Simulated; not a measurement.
Theory: DFT PBE, scalar-relativistic, plane waves, PAW. Settings: cutoff 420 eV, Γ-centred meshes spaced at most about 0.3 Å⁻¹, and about 0.25 Å⁻¹ or finer for metals (2π included), Gaussian smearing. No spin polarisation.

Temperature and zero-point effects are left out.

Two relaxed structures of BPd4:

1.

```
B Pd
1.0
     4.20263    0.00000    0.00000
     0.00000    4.20263    0.00000
     0.00000    0.00000    4.20263
B Pd
1 4
Direct
  0.50000 0.50000 0.50000
  0.23425 0.23425 0.23425
  0.76575 0.76575 0.23425
  0.76575 0.23425 0.76575
  0.23425 0.76575 0.76575
```

2.

```
B Pd
1.0
     5.41650    0.00000    0.00000
    -2.70825    4.69083    0.00000
     0.00000    0.00000    2.80854
B Pd
1 4
Direct
  0.66667 0.33333 0.00000
  0.49771 0.50229 0.50000
  0.49771 0.99542 0.50000
  0.00458 0.50229 0.50000
  0.00000 0.00000 0.00000
```

Task: Which is lower in energy, and by how much?

Result: Cell 2 is lower, by 100 meV/atom. Cell 1 has space group P-43m (No. 215), 14.8 Å³/atom and no gap on its mesh; cell 2 has space group P-6m2 (No. 187), 14.3 Å³/atom and no gap. Counting Pd atoms around B (those within 1.25 times the shortest such distance or 1.15 times the sum of covalent radii), cell 1 has B 4 and cell 2 has B 6. The denser one is the lower, and pressure would at first widen the difference. In cell 1, around B lie 4 Pd at 1.93 Å; around Pd lie 1 B at 1.93 Å, 3 Pd at 2.78 Å and 6 Pd at 2.98 Å. In cell 2, B is surrounded by 6 Pd at 2.12 Å, 2 B at 2.81 Å and 3 Pd at 3.13 Å; around Pd on a site of symmetry mm2 lie 2 B at 2.12 Å, 6 Pd at 2.67–2.81 Å and 4 Pd at 3.05 Å; Pd on a site of symmetry -6m2 is surrounded by 2 Pd at 2.81 Å, 12 Pd at 3.05 Å and 3 B at 3.13 Å. Both come from invented guesses.

Cells relaxed within their symmetry can be saddle points.
